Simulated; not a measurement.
# ScTe (NiAs type): zero-pressure volume and bulk modulus with PBEsol

One table from this session's results is given with a row withheld; the runs are named, their logs left out.

Computed with an electronic-structure code (DFT PBEsol, scalar-relativistic, plane waves, PAW, unless a step's input says otherwise).

2 further runs of the same task are left out: 1 that didn't finish, 1 set aside as unsound or not needed. Runs told in other sessions of the task aren't counted.

## Starting point

It takes space group P6_3/mmc (No. 194, hexagonal). The conventional cell has a = 4.073 Å, b = 4.073 Å, c = 6.899 Å, α = 90.00°, β = 90.00°, γ = 120.00°. Sc (site symmetry -3m) has 6 Te at 2.92 Å in its first shell of neighbours. Te (site symmetry -6m2) has 6 Sc at 2.92 Å in its first shell of neighbours.

Structure file:

```cif
data_structure
_symmetry_space_group_name_H-M 'P 1'
_symmetry_Int_Tables_number 1
_cell_length_a 4.0728
_cell_length_b 4.0728
_cell_length_c 6.8986
_cell_angle_alpha 90.000
_cell_angle_beta 90.000
_cell_angle_gamma 120.000
_cell_volume 99.10
loop_
_atom_site_label
_atom_site_type_symbol
_atom_site_fract_x
_atom_site_fract_y
_atom_site_fract_z
_atom_site_occupancy
Sc1 Sc 0.00000 0.00000 0.00000 1
Sc2 Sc 0.00000 0.00000 0.50000 1
Te1 Te 0.33333 0.66667 0.25000 1
Te2 Te 0.66667 0.33333 0.75000 1
```

An earlier run on this cell at PBE gave 2.58 GPa at 24.776 Å³/atom (6×6×4 mesh), no gap.

The first run:

input.yaml reads:

```yaml
crystal:
  lattice:
    - [4.0728376197, 1.0e-10, 0.0]
    - [-2.03641881, 3.5271808441, 0.0]
    - [0.0, 0.0, 6.898574351]
  atoms:
    - { symbol: Sc, position: [0.0, 0.0, 0.0] }
    - { symbol: Sc, position: [0.0, 0.0, 0.5] }
    - { symbol: Te, position: [0.3333333333, 0.6666666667, 0.25] }
    - { symbol: Te, position: [0.6666666667, 0.3333333333, 0.75] }
basis:
  ecutwfc: 420
  ecutrho_ratio: 4
kpoints:
  mp_grid: { grid: [6, 6, 4] }
hamiltonian:
  xc: pbesol
scf:
  occupations: { method: gaussian, width: 0.05 }
output:
  forces: true
  stress: true
  eigenvalues: true
relax:
  f_tol: 0.02
  max_steps: 40
  cell: { stress_tol: 0.2, fix: [volume] }
```

The run is started by

```sh
$ dft run input.yaml --threads 4 --pin off --max-ram 8192MiB --backend cpu --events-out ev --progress --plain --runs-dir out
```

Steps of the session up to this table: At the given cell; Stepping to 24.676 Å³/atom; Stepping to 24.576 Å³/atom; Volume × 0.98 of the new zero; Volume × 1.02 of the new zero; Volume × 0.96 of the new zero; Volume × 1.04 of the new zero.

One of the session's tables, all rows but one given; the rest of the session is left out.

It belongs to the step «Energy and pressure against volume». 

```
volume (Å³/atom)  energy (meV/atom)  pressure (GPa)
          23.593               9.09            3.11
          24.085                  ?               ?
          24.576               0.00            0.00
          25.068               2.16           -1.34
          25.559               8.19           -2.53
```

Q: Estimate the row for volume (Å³/atom) = 24.085 from the others.

Worked estimate for «energy (meV/atom)». A straight line through the neighbours (23.593, 9.09) and (24.576, 0.00) gives 9.09 + (0.00 − 9.09) × (24.085 − 23.593) / (24.576 − 23.593) = 4.54; a parabola fitted to 3 rows on both sides gives 2.31.

As computed: energy (meV/atom): 2.14; pressure (GPa): 1.47. In «energy (meV/atom)» the line misses by +2.40 and the parabola by +0.17.

Wall times with 4 atoms in the input, where recorded: PBEsol fixed-volume relaxation (7 runs), 2.9 to 4.1 s each; PBE fixed-volume relaxation, 7.3 s. They ran on 4 threads of Arm Neoverse V1. The times give a sense of scale, and aren't a controlled comparison. The hosts were shared with other jobs. The program was a development build.
